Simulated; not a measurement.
Structure: an ordered 4-atom cell of Sr2SeO on the rocksalt lattice (P4/mmm), at its r2SCAN minimum. It is tetragonal, P4/mmm (No. 123); a = 4.132 Å, c = 5.851 Å in the conventional setting, 24.97 Å³ an atom. O is surrounded by 6 Sr at 2.92–2.93 Å; Sr is surrounded by 4 Se at 2.92 Å and 2 O at 2.93 Å; Se is surrounded by 6 Sr at 2.92–2.93 Å; Sr is surrounded by 4 O at 2.92 Å and 2 Se at 2.93 Å.

```
O Sr Se
1.0
     4.13159    0.00000    0.00000
     0.00000    4.13159    0.00000
     0.00000    0.00000    5.85074
O Sr Se
1 2 1
Direct
  0.00000 0.00000 0.00000
  0.00000 0.00000 0.50000
  0.50000 0.50000 0.00000
  0.50000 0.50000 0.50000
```

4 runs of a plane-wave code on this cell differ in the functional (and in the settings that go with it). Levels are in eV from each run's valence top; v1 is the last filled band, c1 the first empty one.

Run A, mean stress +0.7 GPa (compression positive):

| point | v2 | v1 | c1 | c2 |
| --- | --- | --- | --- | --- |
| Γ | 0.00 | 0.00 | 1.99 | 2.55 |
| X | -0.50 | -0.45 | 4.03 | 4.98 |
| M | -0.27 | -0.16 | 2.23 | 2.23 |

Run B, mean stress -0.2 GPa (compression positive):

| point | v2 | v1 | c1 | c2 |
| --- | --- | --- | --- | --- |
| Γ | 0.00 | 0.00 | 3.84 | 4.45 |
| X | -0.59 | -0.52 | 6.03 | 7.04 |
| M | -0.33 | -0.23 | 4.11 | 4.11 |

Run C, mean stress 0.0 GPa (compression positive):

| point | v2 | v1 | c1 | c2 |
| --- | --- | --- | --- | --- |
| Γ | 0.00 | 0.00 | 2.42 | 3.15 |
| X | -0.49 | -0.43 | 4.49 | 5.55 |
| M | -0.28 | -0.16 | 2.65 | 2.65 |

Run D, mean stress -0.1 GPa (compression positive):

| point | v2 | v1 | c1 | c2 |
| --- | --- | --- | --- | --- |
| Γ | 0.00 | 0.00 | 3.12 | 3.76 |
| X | -0.56 | -0.49 | 5.29 | 6.30 |
| M | -0.31 | -0.21 | 3.39 | 3.39 |

**Question.** Match the runs to PBE, r2SCAN, HSE06, PBE0.

**Answer.** A is PBE, B is PBE0, C is r2SCAN, D is HSE06. In order of the gap: PBE 1.99, r2SCAN 2.42, HSE06 3.12, PBE0 3.84 eV.

Spin-unpolarised throughout. Whether this structure exists isn't addressed.

Spin-orbit coupling is left out.

The program warns that its thresholds are loose for a hybrid's stress.

The meshes of the hybrids are coarse, so their gaps aren't converged to the digits shown.

Wall-clock times with 4 atoms in the input: PBE band structure, 4.5 s; r2SCAN single point, 6.6 s; PBE relaxation, 12 s; r2SCAN relaxation, 19 s; PBE0 single point, 56 s; HSE06 single point, 58 s. They ran on 2 threads (processor not recorded). The times give a sense of scale, and aren't a controlled comparison. The program was a development build.
